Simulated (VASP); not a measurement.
Here is a VASP 6.6.1 calculation.

The input POSCAR:

```
H2OF
1.0
    9.4671504500     -0.2652852900      0.0924188300
   -0.0807288900      2.7811355800     -0.0499703400
    0.0426180600     -0.0757221100      4.2206994600
H O F
8 4 4
Direct
    0.1389190000      0.7463670000      0.5369190000
    0.3628170000      0.2505700000      0.0261860000
    0.6380660000      0.7411640000      0.9643390000
    0.8611710000      0.2600990000      0.4656560000
    0.9396990000      0.7443740000      0.8983430000
    0.5608410000      0.2363340000      0.4050950000
    0.4339590000      0.7493570000      0.5964640000
    0.0633860000      0.2512570000      0.0974740000
    0.4500850000      0.7582970000      0.7880800000
    0.0527930000      0.2402870000      0.2887140000
    0.9477270000      0.7396210000      0.7145320000
    0.5523660000      0.2515150000      0.2175500000
    0.2049240000      0.2506100000      0.7790070000
    0.2957120000      0.7597810000      0.2795860000
    0.7028870000      0.2474970000      0.7338860000
    0.7964380000      0.7494980000      0.2262320000
```

INCAR.step1

```
PREC = Accurate
ENCUT = 520
ISMEAR = 0
SIGMA = 0.0936
LREAL = Auto
LASPH = True
NELM = 100
NBANDS = 44
GGA = PE
ALGO = Normal
EDIFF = 1E-4
LWAVE = True
LCHARG = False
```

File INCAR.step2:

```
PREC = Accurate
ENCUT = 520
EDIFF = 1E-6
ISMEAR = 0
SIGMA = 0.0936
LREAL = Auto
LASPH = True
NELM = 100
ALGO = Normal
ISIF = 2
LWAVE = False
LCHARG = False
METAGGA = R2SCAN
LMIXTAU = True
NBANDS = 44
ISTART = 1
```

The input KPOINTS:

```
Automatic mesh
0
Gamma
  2 6 4
  0.5 0 0
```

Potentials or basis: VASP PAW PBE potentials, release 64 (H, O, F).

Command:

```bash
$ cat potpaw_PBE.64/H/POTCAR potpaw_PBE.64/O/POTCAR potpaw_PBE.64/F/POTCAR > POTCAR
$ cp INCAR.step1 INCAR
$ mpirun -np 1 vasp_std > vasp.out
$ cp INCAR.step2 INCAR
$ mpirun -np 1 vasp_std > vasp.out
```

Question: What does it give for the largest force?

Answer: 21.762 eV/Å.

Question: Predict the pressure.

Answer: 13.2 GPa.

Forces on the atoms (eV/Å):
```
H     0.496   0.103   0.053
H    -0.407  -0.155  -0.162
H     0.498  -0.117  -0.311
H    -0.375   0.131  -0.113
H    -2.433  -0.199  21.318
H     2.542  -1.203  17.112
H    -3.158  -0.045 -13.099
H     2.233   0.907 -15.107
O     2.622  -0.142  13.475
O    -1.969  -0.541  15.377
O     2.173  -0.361 -21.650
O    -2.146   1.503 -17.182
F    -0.101  -0.382  -0.461
F     0.034   0.083  -0.371
F    -0.242   0.048   0.463
F     0.233   0.372   0.658
```

Caveat: the k mesh is coarse (spacing up to 0.38 Å⁻¹), so the values aren't converged; the PAW data sets were made with another functional, which shifts forces and pressure a little.

The r2SCAN single point behind this (16 atoms in its input) took 6.7 min (wall time) on one MPI rank of Intel Xeon Platinum 8559C (Emerald Rapids). The host was shared with other jobs.
